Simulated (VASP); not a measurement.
# GaAs (R3m) in VASP: relaxation of the atoms with PBE

Aim: the relaxation of the atoms of GaAs with PBE.

Program: VASP 6.6.1. These are calculated values, not measurements. Logs are shortened: lines on timing, memory, paths and dates and some standing lists are left out, and cuts for length are marked.

### 1 The structure

It takes space group R3m (No. 160, trigonal). The conventional cell has a = 4.059 Å, b = 4.059 Å, c = 10.172 Å, α = 90.00°, β = 90.00°, γ = 120.00°. Around Ga (site symmetry 3m) lie 4 As at 2.49 to 2.54 Å. As (site symmetry 3m) is surrounded by 4 Ga at 2.49 to 2.54 Å.

The cell was built by a generator and isn't the measured one.

### 2 Relaxation of the atoms, PBE

File INCAR:

```
  PREC = Accurate
  ENCUT = 520
  EDIFF = 1E-6
  ISMEAR = 0
  SIGMA = 0.02
  LREAL = F
  LASPH = T
  NELM = 80
  ALGO = Normal
  ISIF = 2
  LWAVE = F
  LCHARG = F
  GGA = PE
  IBRION = 2
  NSW = 40
  EDIFFG = -0.02
```

File KPOINTS:

```
regular mesh
0
Gamma
  8 8 8
```

File POSCAR:

```
GaAs
1.0
    0.0439677779      2.9144355555      2.9144355555
    2.9144355555      0.0439677779      2.9144355555
    2.9144355555      2.9144355555      0.0439677779
Ga As
1 1
Direct
    0.0000000000      0.0000000000      0.0000000000
    0.2500000000      0.2500000000      0.2500000000
```

Potentials or basis: VASP PAW PBE potentials, release 64 (Ga_d, As).

Started as:

```
$ cat potpaw_PBE.64/Ga_d/POTCAR potpaw_PBE.64/As/POTCAR > POTCAR
$ mpirun -np 1 vasp_std > vasp.out
```

OUTCAR:

```text
PREC = Accurate
   ENCUT = 520
   EDIFF = 1E-6
   ISMEAR = 0
   LREAL = F
   LASPH = T
   NELM = 80
   ISIF = 2
   GGA = PE
   IBRION = 2
   NSW = 40
   EDIFFG = -0.02

 ion  position               nearest neighbor table
   1  0.000  0.000  0.000-   2 2.49   2 2.49   2 2.49   2 2.54
   2  0.250  0.250  0.250-   1 2.49   1 2.49   1 2.49   1 2.54

  LATTYP: Found a trigonal (rhomboedric) cell.
 ALAT       =     4.1218687970
 COS(alpha) =     0.5150275984

  Lattice vectors:

 A1 = (   0.0439677779,   2.9144355555,   2.9144355555)
 A2 = (   2.9144355555,   0.0439677779,   2.9144355555)
 A3 = (   2.9144355555,   2.9144355555,   0.0439677779)

Analysis of symmetry for initial positions (statically):
=====================================================================
 Subroutine PRICEL returns:
 Original cell was already a primitive cell.

 Routine SETGRP: Setting up the symmetry group for a
 trigonal (rhombohedral) supercell.

 Subroutine GETGRP returns: Found  6 space group operations
 (whereof  6 operations were pure point group operations)
 out of a pool of 12 trial point group operations.

The static configuration has the point symmetry C_3v.

Analysis of symmetry for dynamics (positions and initial velocities):
=====================================================================
 Subroutine PRICEL returns:
 Original cell was already a primitive cell.

 Routine SETGRP: Setting up the symmetry group for a
 trigonal (rhombohedral) supercell.

 Subroutine GETGRP returns: Found  6 space group operations
 (whereof  6 operations were pure point group operations)
 out of a pool of 12 trial point group operations.

The dynamic configuration has the point symmetry C_3v.

 Subroutine INISYM returns: Found  6 space group operations
 (whereof  6 operations are pure point group operations),
 and found     1 'primitive' translations

----------------------------------------------------------------------------------------

                                     Primitive cell

  volume of cell :      48.3898

  direct lattice vectors                    reciprocal lattice vectors
     0.043967778  2.914435555  2.914435555    -0.175491716  0.172883559  0.172883559
     2.914435555  0.043967778  2.914435555     0.172883559 -0.175491716  0.172883559
[... 105 lines left out ...]
     AMIX_MAG =   1.60;   BMIX_MAG =  1.00
  volume/ion in A,a.u.               =      24.19       163.28
  Fermi-wavevector in a.u.,A,eV,Ry     =   1.177374  2.224915 18.860533  1.386210
  Thomas-Fermi vector in A             =   2.313722
   LORBIT       =      0    0 simple, 1 ext, 2 COOP (PROOUT), +10 PAW based schemes
   GGA     = PE    functional components
   LHFCALC =     F    Hartree Fock is set to
   AEXX    =    0.0000 exact exchange contribution
   IVDW    =     0    specifies the selected vdW correction
   LEPSILON=     F    determine dielectric tensor
   LRPA    =     F    only Hartree local field effects (RPA)
 conjugate gradient relaxation of ions
 non-spin polarized calculation
 Gauss-broadening in eV      SIGMA  =   0.02
  energy-cutoff  :      520.00
  volume of cell :       48.39
 maximum number of plane-waves:      1319
   NGX = 15   NGY = 15   NGZ = 15

--------------------------------------- Ionic step        1  -------------------------------------------

 number of electron      17.9999993 magnetization

 Free energy of the ion-electron system (eV)
  ---------------------------------------------------
  ext. energy  EPLUGINS =         0.00000000
  ---------------------------------------------------
  free energy    TOTEN  =        -8.26224470 eV

  energy without entropy =       -8.26221382  energy(sigma->0) =       -8.26222926

------------------------ aborting loop because EDIFF is reached ----------------------------------------

  FORCE on cell =-STRESS in cart. coord.  units (eV):
  Direction    XX          YY          ZZ          XY          YZ          ZX
  --------------------------------------------------------------------------------------
  -------------------------------------------------------------------------------------
  Total       -0.2945577     -0.2945577     -0.2945577     -0.2707679     -0.2707679     -0.2707679
  in kB       -9.7527609     -9.7527609     -9.7527609     -8.9650830     -8.9650830     -8.9650830
  external PRESSURE =      -9.7527609 kB  Pullay stress =       0.0000000 kB
[... 59 lines left out ...]
--------------------------------------- Ionic step        3  -------------------------------------------

 number of electron      17.9999994 magnetization

 Free energy of the ion-electron system (eV)
  ---------------------------------------------------
  ext. energy  EPLUGINS =         0.00000000
  ---------------------------------------------------
  free energy    TOTEN  =        -8.26340884 eV

  energy without entropy =       -8.26335812  energy(sigma->0) =       -8.26338348

 E-fermi :   3.3638     XC(G=0):  -9.2823

 val. band max:        3.3626781999   @ k =   0.0000   0.0000   0.0000
 cond. band min:       4.0588101437   @ k =   0.5000   0.0000  -0.0000
 fundamental gap:      0.6961319438
 Fermi energy:         3.3637829673

 k-point     1 :       0.0000    0.0000    0.0000
  band No.  band energies     occupation
      1     -11.3860      2.00000
      2     -11.3860      2.00000
      3     -11.3855      2.00000
      4     -11.3221      2.00000
      5     -11.3221      2.00000
      6      -8.9426      2.00000
      7       3.1825      2.00000
      8       3.3421      1.87546
      9       3.3627      1.06227
     10       3.3627      1.06227
     11       6.8825      0.00000
     12       7.0990      0.00000
     13       7.0990      0.00000
[... 354 lines left out ...]
  band No.  band energies     occupation
      1     -11.4293      2.00000
      2     -11.3738      2.00000
      3     -11.3715      2.00000
      4     -11.3230      2.00000
      5     -11.3208      2.00000
      6      -7.9980      2.00000
      7      -1.3423      2.00000
      8       1.3025      2.00000
      9       2.6823      2.00000
     10       5.3918      0.00000
     11       7.9814      0.00000
     12       8.0219      0.00000
     13       9.2812      0.00000

 [... further k-points ...]

------------------------ aborting loop because EDIFF is reached ----------------------------------------

  FORCE on cell =-STRESS in cart. coord.  units (eV):
  Direction    XX          YY          ZZ          XY          YZ          ZX
  --------------------------------------------------------------------------------------
  -------------------------------------------------------------------------------------
  Total       -0.2930996     -0.2930996     -0.2930996     -0.2239402     -0.2239402     -0.2239402
  in kB       -9.7044833     -9.7044833     -9.7044833     -7.4146262     -7.4146262     -7.4146262
  external PRESSURE =      -9.7044833 kB  Pullay stress =       0.0000000 kB
[... 17 lines left out ...]
  FREE ENERGIE OF THE ION-ELECTRON SYSTEM (eV)
  ---------------------------------------------------
  free  energy   TOTEN  =        -8.2634088367 eV

  energy  without entropy=       -8.2633581195  energy(sigma->0) =       -8.26338348

 reached required accuracy - stopping structural energy minimisation
```

OSZICAR:

```text
N       E                     dE             d eps       ncg     rms          rms(c)
DAV:   1     0.799593997103E+02    0.79959E+02   -0.92484E+03  1730   0.188E+03
DAV:   2    -0.211623532308E+01   -0.82076E+02   -0.79042E+02  1790   0.322E+02
DAV:   3    -0.830397322108E+01   -0.61877E+01   -0.61304E+01  2170   0.752E+01
[... 15 lines left out ...]
   2 F= -.82632806E+01 E0= -.82632507E+01  d E =-.103586E-02
       N       E                     dE             d eps       ncg     rms          rms(c)
DAV:   1    -0.826333166873E+01   -0.51036E-04   -0.37978E-02  1825   0.159E+00    0.196E-02
DAV:   2    -0.826340822108E+01   -0.76552E-04   -0.79218E-04  2236   0.273E-01    0.754E-03
DAV:   3    -0.826340884885E+01   -0.62776E-06   -0.10032E-05  2078   0.313E-02    0.423E-03
DAV:   4    -0.826340883674E+01    0.12104E-07   -0.77274E-07  1280   0.157E-02
   3 F= -.82634088E+01 E0= -.82633835E+01  d E =-.116413E-02
```

CONTCAR:

```text
GaAs
   1.00000000000000
     0.0439677779000000    2.9144355554999999    2.9144355554999999
     2.9144355554999999    0.0439677779000000    2.9144355554999999
     2.9144355554999999    2.9144355554999999    0.0439677779000000
  Ga              As
     1     1
Direct
     0.0008923447294828    0.0008923447294828    0.0008923447294828
     0.2491076552705173    0.2491076552705173    0.2491076552705173

  0.00000000E+00  0.00000000E+00  0.00000000E+00
  0.00000000E+00  0.00000000E+00  0.00000000E+00
```

Run time: 99 s. Hardware: 1 thread of AMD EPYC 7R43 (Zen 3), shared host; peak memory 0.17 GiB.

What came out:

```
Free energy               : -8.2634 eV
Energy gained by relaxing : 0.6 meV/atom
Ionic steps               : 3
Pressure after relaxing   : -1.0 GPa
Band gap on the k mesh    : none (metal or under the smearing width)
```

Stress tensor (GPa, compression positive):
```
-0.97 -0.74 -0.74
-0.74 -0.97 -0.74
-0.74 -0.74 -0.97
```

The path:
```tsv
step	energy change (eV)	largest force (eV/Å)	pressure (GPa)
1	0.0000	0.1263	-0.98
2	-0.0010	0.0428	-0.98
3	-0.0012	0.0013	-0.97
```

Final structure:
```cif
data_structure
_symmetry_space_group_name_H-M 'P 1'
_symmetry_Int_Tables_number 1
_cell_length_a 4.1219
_cell_length_b 4.1219
_cell_length_c 4.1219
_cell_angle_alpha 59.001
_cell_angle_beta 59.001
_cell_angle_gamma 59.001
_cell_volume 48.39
loop_
_atom_site_label
_atom_site_type_symbol
_atom_site_fract_x
_atom_site_fract_y
_atom_site_fract_z
_atom_site_occupancy
Ga1 Ga 0.00089 0.00089 0.00089 1
As1 As 0.24911 0.24911 0.24911 1
```
